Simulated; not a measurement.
# LaAs$_{2}$: single run

Run with:

```bash
dft run input.yaml --threads 1 --pin off --max-ram 2560MiB --backend cpu --events-out ev --progress --plain --runs-dir out
```

The input file (plane waves):

```yaml
crystal:
  lattice:
    - [2.09961, 3.636629, 0.0]
    - [-2.09961, 3.636629, 0.0]
    - [0.0, 0.0, 4.820907]
  atoms:
    - { symbol: La, position: [0.0, 0.0, 0.0] }
    - { symbol: As, position: [0.3333, 0.3334, 0.5] }
    - { symbol: As, position: [0.6666, 0.6667, 0.5] }
  symmetry: { tolerance: 0.0003 }
kpoints:
  mp_grid: { grid: [5, 5, 4], shift: [0, 0, 0] }
magnetization:
  spin_polarized: false
scf:
  occupations: { method: fermi_dirac, width: 0.082 }
hamiltonian:
  pseudopotentials: { kind: paw }
  xc: r2scan
  hubbard:
    projectors: all-electron-ortho-atomic
    sites: [{ species: La, l: d, u_eff: 7.28 }]
basis:
  ecutwfc: 420
output:
  forces: true
  stress: true
  eigenvalues: true
```

Origin of the cell: a known structure type with other elements, at an estimated volume, so it need not be a known compound.

Output (shortened):

```
SCF iter   1: F=—  HF=-15991.556186 eV  Δρ=1.08e-1  dr2=1.30e1  dr2_τ=3.58e-2
SCF iter   2: F=—  HF=-15991.264627 eV  Δρ=5.10e-2  dr2=2.44e0  dr2_τ=2.27e-1
SCF iter   3: F=—  HF=-15990.858355 eV  Δρ=3.18e-2  dr2=9.22e-1  dr2_τ=4.31e-3  defer=4
SCF iter   4: F=—  HF=-15990.864755 eV  Δρ=3.91e-2  dr2=1.71e0  dr2_τ=1.10e-2  defer=2
SCF iter   5: F=—  HF=-15990.733695 eV  Δρ=1.38e-2  dr2=2.15e-1  dr2_τ=5.86e-3  defer=2
SCF iter   6: F=—  HF=-15990.710164 eV  Δρ=3.27e-3  dr2=1.06e-2  dr2_τ=1.46e-4
SCF iter   7: F=—  HF=-15990.708961 eV  Δρ=2.17e-4  dr2=3.86e-5  dr2_τ=4.76e-6
SCF iter   8: F=—  HF=-15990.709039 eV  Δρ=6.15e-4  dr2=4.32e-4  dr2_τ=2.38e-6
SCF iter   9: F=—  HF=-15990.708987 eV  Δρ=1.71e-4  dr2=2.50e-5  dr2_τ=1.08e-7
SCF iter  10: F=—  HF=-15990.708985 eV  Δρ=8.43e-5  dr2=9.48e-6  dr2_τ=5.23e-8
SCF iter  11: F=—  HF=-15990.708984 eV  Δρ=1.29e-5  dr2=2.51e-7  dr2_τ=1.66e-8
SCF iter  12: F=-15990.708984 eV  HF=-15990.708984 eV  Δρ=1.79e-6  dr2=3.69e-9  dr2_τ=2.00e-10
SCF 1 converged in 12 iterations: F = -15990.708984 eV  dr2 = 3.69e-9
SCF converged after 12 iterations
Free energy (F): -15990.708984 eV
Harris-Foulkes:  -15990.708984 eV  (|F-HF|=9.86e-10)
Internal energy: -15990.655191 eV  (E = F + TS)
E sigma→0 (E₀):  -15990.682087 eV
Entropy (-TS):   -0.053793 eV (-17.931 meV/atom)
Fermi energy:    13.605526 eV
--- Per-component energies (eV) ---
  E_band       = -449.720220
  E_kinetic    = 399.307519
  E_local      = -4256.781148  (includes V_loc(G=0)·N_el)
  E_nonlocal   = -1236.573118
  E_hartree    = 2290.661146
  E_xc         = -281.257138
  E_vxc        = -330.034092  (∫ρ·V_xc dr)
  E_hubbard    = 3.887502  (on-site DFT+U / exact-exchange correction)
  E_vhub       = 3.344344  (the Hubbard potential's part of the band-sum identity)
  E_paw        = -9137.967669  (= ΣΔE_a)
  E_vpaw       = 372.672796  (= ΣTr[D̂ρ^β])
  E_aug_tail   = 0.000014  (compensation charges beyond the density's cutoff)
  E_vtau       = 17.020034  (kinetic-family band-sum trace: ∫τ·v_τ [+ j·A + Jᵃ·Aᵃ] dr)
  E_ewald      = -3769.085995
  E_core_change = -2.846303  (= ΣΔE_core)
  E_smearing   = -0.053793  (= −TS)
  Σ components = -15990.708984   (vs F -15990.708984, Δ=0.00e0)
--- Forces (eV/Å), atoms counted from 1 ---
  atom   1  La    -0.000000     0.000000     0.000000
  atom   2  As    -0.000000     0.000000    -0.000000
  atom   3  As     0.000000     0.000000     0.000000
  max |Σ_I F_I| component: 9.25e-18 eV/Å
--- Stress (GPa, compression-positive) ---
       22.437915      -0.000000       0.000000
       -0.000000      22.437915       0.000000
        0.000000       0.000000      -6.741278
  P = ⅓ Tr σ = 12.7115 GPa (127.115 kbar)
Occupation matrices written to <dir>
```

Caveats: no moments, though an odd count or open d shells may carry them; no spin-orbit coupling, though heavy elements are present; the cutoff lies below the datasets' advice; the k mesh is coarse if the cell is a metal.

It ran for 5.4 s of wall time on 1 CPU thread(s) of a shared host, from the program's own first density.
